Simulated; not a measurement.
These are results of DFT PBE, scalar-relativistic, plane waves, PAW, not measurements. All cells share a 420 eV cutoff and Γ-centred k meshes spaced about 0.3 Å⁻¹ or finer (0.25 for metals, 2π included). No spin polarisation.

Temperature and zero-point effects are left out.

Compare these two cells of Zn3CdS4, each relaxed at this level.

A.

```
Zn Cd S
1.0
     3.91961    0.00000    0.00000
    -1.95981    3.39449    0.00000
     0.00000    0.00000   12.96277
Zn Cd S
3 1 4
Direct
  0.66667 0.33333 0.74027
  0.33333 0.66667 0.50013
  0.66667 0.33333 0.25945
  0.33333 0.66667 0.00387
  0.33333 0.66667 0.68231
  0.66667 0.33333 0.44160
  0.66667 0.33333 0.92164
  0.33333 0.66667 0.20073
```

B.

```
Zn Cd S
1.0
    -2.78391    2.78391    5.54973
     2.78391   -2.78391    5.54973
     2.78391    2.78391   -5.54973
Zn Cd S
3 1 4
Direct
  0.75000 0.25000 0.50000
  0.25000 0.75000 0.50000
  0.50000 0.50000 0.00000
  0.00000 0.00000 0.00000
  0.86665 0.39576 0.00000
  0.13335 0.13335 0.52911
  0.60424 0.60424 0.47089
  0.39576 0.86665 0.00000
```

Problem. Which form is favoured at zero pressure, and by what margin per atom?

Solution. B is lower, by 15 meV/atom. A has Zn and Cd ordered on wurtzite sites, space group P3m1 (No. 156), 21.6 Å³/atom and a gap of 1.52 eV on its mesh; B has Zn and Cd ordered on zinc blende sites, space group I-42m (No. 121), 21.5 Å³/atom and a gap of 1.68 eV. Counting S atoms around Cd and Zn (those within 1.25 times the shortest such distance or 1.15 times the sum of covalent radii, 1.27 where that leaves under three), A and B both have Zn 4, Cd 4. Both come from trial cells of a structure search.

Kohn–Sham gaps at this level usually fall short of measured ones. With atoms moved at random, B came back. A had no clear such test and can be a saddle point.

Two of the runs behind this (PBE cell relaxation; inputs of 8 atoms) took 2.1 min of wall time each, on one thread of Intel Xeon Platinum 8259CL (Skylake/Cascade Lake). Launch command: `dft run input.yaml --threads 1 --pin off --max-ram 2560MiB --backend cpu --events-out ev --progress --plain --runs-dir out`. The hosts were shared with other jobs. The program was a development build.
